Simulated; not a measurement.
# Structure relaxation of RhI3

Method: DFT PBE, scalar-relativistic, plane waves, PAW. Cutoff 420 eV, Γ-centred k mesh, Gaussian smearing, collinear spin, first started from parallel moments.

The start puts RhI3 on the ReO3 structure type (Pm-3m, No. 221), with Rh in place of Re, I in place of O, at a guessed volume.

```
CELL_PARAMETERS angstrom
5.38330 0.00000 0.00000
0.00000 5.38330 0.00000
0.00000 0.00000 5.38330
ATOMIC_POSITIONS crystal
Rh 0.00000 0.00000 0.00000
I 0.50000 0.00000 0.00000
I 0.00000 0.50000 0.00000
I 0.00000 0.00000 0.50000
```

Cell and atoms relax at zero pressure; the relaxation can't lower the symmetry of the start.

Energies over the elements count from the elements' standard structures at the same level, with no empirical corrections.

**Question.** What does it relax into?

**Answer.** It keeps Pm-3m (No. 221). The result has the ReO3 structure. Conventional cell: a = 5.474 Å. Around Rh lie 6 I at 2.74 Å; around I lie 2 Rh at 2.74 Å.

```xyz
4
Lattice="5.4742 0.0000 0.0000 0.0000 5.4742 0.0000 0.0000 0.0000 5.4742" Properties=species:S:1:pos:R:3 pbc="T T T"
Rh    0.0000    0.0000    0.0000
I     2.7371    0.0000    0.0000
I     0.0000    2.7371    0.0000
I     0.0000    0.0000    2.7371
```

**Question.** What are its volume, energy, gap and moment?

**Answer.** The volume per atom is 41.01 Å³, the density is 4.90 g/cm³ and the energy over the elements is 0.18 eV/atom. The gap on the 10×10×10 mesh is 0 eV (a metal), the net moment per atom is 0.31 μB and the largest site moment is 0.48 μB.

The final run used a 10×10×10 mesh on its 4-atom cell and 0.10 eV smearing. For metals, differences of a few meV/atom aren't resolved. Spin–orbit coupling is left out. Symmetry constrained the relaxation, so the result can be a saddle point.

Cost: 2 runs of about 4.1 core-minutes in all, on Arm Neoverse V2 (shared hosts).